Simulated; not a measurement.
**La4B23 with scf.convergence.dr2_threshold changed**

Level of theory: PBE, no spin polarisation, scalar-relativistic; plane waves to 420 eV (PAW set soft_2), k-mesh 4×4×4 shifted by half a step. These are the settings of the reference run.

Cell:

```
cell
1.0
    -4.1548    4.1548    4.1548
     4.1548   -4.1548    4.1548
     4.1548    4.1548   -4.1548
La B
4 23
Direct
  0.9979 0.9954 0.9959
  0.4988 0.4962 0.9961
  0.4988 0.9954 0.4969
  0.9996 0.4962 0.4968
  0.9988 0.8487 0.3493
  0.9989 0.3488 0.8493
  0.4988 0.8497 0.8504
  0.4987 0.6471 0.6479
  0.9988 0.1478 0.6484
  0.9987 0.6477 0.1483
  0.4989 0.1500 0.1503
  0.3494 0.3504 0.5008
  0.8475 0.8472 0.4992
  0.8493 0.3488 0.9990
  0.3490 0.8506 0.0010
  0.6484 0.6496 0.5008
  0.1501 0.1499 0.4992
  0.1484 0.6481 0.9991
  0.6487 0.1499 0.0007
  0.3494 0.5001 0.3512
  0.8491 0.9984 0.3493
  0.8474 0.4986 0.8478
  0.3491 0.0001 0.8508
  0.6481 0.4998 0.6500
  0.1485 0.9984 0.6486
  0.1502 0.4987 0.1507
  0.6486 0.0002 0.1506
```

The reference run of this cell is solved again as a single point with these keys changed:

| key | reference run | changed run |
| --- | --- | --- |
| scf.convergence.dr2_threshold | not typed | 1e-11 |

Problem. Does this change matter?

Solution. 

| quantity | reference run | changed run |
| --- | --- | --- |
| energy, changed less reference (meV an atom) | 0 | 0.0 |
| largest force (eV/Å) | 0.03 | 0.03 |
| gap on the mesh (eV) | 0.00 | 0.00 |

The results hardly move, so this setting matters little here, or the typed value is the one that the program takes anyway. It took 11 iterations from the trained starting density.

Caveats: a single point, atoms not relaxed again.

Timing: 5 timed runs behind this (inputs of 7 to 28 atoms) took 1.3 to 33 s of wall time each (median 1.6 s), on 8 threads of Intel Xeon 6975P-C (Granite Rapids). Among them: PBE single point (28 atoms), 1.3 s; PBE cell relaxation (2 runs, 7 atoms), 1.3 to 1.6 s each; PBE relaxation (27 atoms), 33 s. Launch command: `dft run input.yaml --threads 8 --pin off --max-ram 14336MiB --backend cpu --events-out ev --progress --plain --runs-dir out`. Each time covers all that its run computed. The hosts were shared with other jobs. The program was a development build.
